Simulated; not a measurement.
**Competing defect configurations in zincblende InP, charge 0**

Calculated with an electronic-structure code (density functional theory, PAW, plane waves); no spin–orbit coupling unless a column names it. Supercell In31SnP31, charge 0, a = 11.756 Å, b = 11.756 Å, c = 11.756 Å, α = 90.00°, β = 90.00°, γ = 90.00°, the single k point (¼, ¼, ¼) without its symmetry partners. All starts hold the same atoms, so total energies compare directly. Each was relaxed with PBEsol in a fixed cell; other functionals are single points on PBEsol atoms.

Starts (places in fractions of the cell):
- start 1: Sn started on an In site and a P vacancy, 6.41 Å apart on the ideal sites at (0.500, 0.500, 0.500; 0.125, 0.125, 0.625)
- start 2: Sn started on an In site and a P vacancy, 7.64 Å apart on the ideal sites at (0.500, 0.500, 0.500; 0.125, 0.125, 0.125)
- start 3: Sn started on an In site and a P vacancy, 2.55 Å apart on the ideal sites at (0.500, 0.500, 0.500; 0.625, 0.625, 0.625)
- start 4: Sn started on an In site and a P vacancy, 4.87 Å apart on the ideal sites at (0.500, 0.500, 0.500; 0.125, 0.625, 0.625)

Q: Which start is likely to end lowest, and by about how much?

A: PBEsol: start 3, by 0.71 eV over the next; r²SCAN: start 3, by 0.68 eV over the next; HSE06: start 4, by 0.03 eV over the next of those run.

```
  start  PBEsol energy above the lowest (eV)  r²SCAN energy above the lowest (eV)  HSE06 energy above the lowest (eV)  moment (μB; PBEsol, HSE06)    nearest atoms at the end (Å)
start 1                                 0.71                                 0.71                                0.03                 0 (no spin)  P 2.53, P 2.54, P 2.55, P 2.55
start 2                                 1.01                                 1.16                                   –                 0 (no spin)  P 2.53, P 2.55, P 2.55, P 2.55
start 3                                 0.00                                 0.00                                   –                 0 (no spin)          P 2.63, P 2.63, P 2.63
start 4                                 0.71                                 0.68                                0.00                 0 (no spin)  P 2.54, P 2.54, P 2.54, P 2.54
```

The functionals didn't all run on the same starts, so their winners can't be compared. The two lowest structures lie within 0.03 eV by HSE06, inside the errors of such a cell. Two or more spare electrons ran without spin, so states with unpaired spins weren't tried; where they sit decides much of these differences.

Nearest atoms count from the first placed atom, else from the first vacant site. Each end is a point of small forces, not tested as a minimum, and a lower structure may exist that no start reached.

Cost: 10 timed runs behind this (inputs of 63 atoms) took 4.7 to 27 s of wall time each (median 6 s), on one NVIDIA GB200 GPU, with 8 threads of Arm Neoverse V2. Of these: r2SCAN single point (4 runs), 4.8 to 5.9 s each; PBEsol relaxation (3 runs), 4.7 to 14 s each; HSE06 single point (2 runs), 27 s each. Launch command: `dft run in.yaml --threads 8 --pin off --max-ram 118750MiB --runs-dir r --events-out ev --progress --plain --backend cuda --devices 0, --max-vram 170GiB`. The times give a sense of scale, and aren't a controlled comparison. The hosts were shared, so the times are rough. The program was a development build.
